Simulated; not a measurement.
**Coordination and ³³S quadrupole coupling in Mo3S4 at a changed volume**

Cell: a COD entry, relaxed with PBE at fixed cell and then changed (volume scaled by 0.96, ions relaxed).

Space group R-3:H (No. 148); a = 9.0757, c = 10.7330 Å, γ = 120.00°.

```
site  Wyckoff  site symmetry       x       y       z
  Mo      18f              1  0.8208  0.8383  0.3884
  S7       6c             3.  0.0000  0.0000  0.2151
  S9      18f              1  0.9643  0.6773  0.4190
```

One atom of each set is listed; the run and its k-mesh use a cell of 14 atoms with edges of 6.34, 6.34, 6.34 Å.

Level of theory: DFT, PBE, plane waves and PAW, scalar-relativistic, 420 eV cutoff, Γ-centred 6×6×6 k-points, Fermi–Dirac smearing 0.05 eV.

Q(³³S) = -69.40 mb.

(1) Rank these S sites by |C_Q|, smallest first.
A. S9: 4 Mo at 2.39–2.45 Å
B. S7: 3 Mo at 2.42 Å

Answers

(1) B (1.66 MHz, η = 0.00), A (7.11 MHz, η = 0.92).

An axis of threefold or higher order runs through S7, so V_zz lies along it and η is zero.

The run finds no gap above 0.1 eV (a metal, or nearly one), so the gradients can move by 10 % or more with the k-mesh. Without spin–orbit coupling (the program notes it for Mo) the gradients can shift by some per cent, and by up to a factor of two, as the program warns. At this changed cell the PBE pressure is 5 GPa.

Run time: the run behind this (14 atoms in its input) took 76 s on 4 threads of Intel Xeon Platinum 8259CL (Skylake/Cascade Lake), with a peak memory of 1.2 GiB. The command was `dft run input.yaml --threads 4 --pin off --max-ram 8192MiB --backend cpu --events-out ev --progress --plain --runs-dir out`. The host was shared with other jobs. The program was a development build.
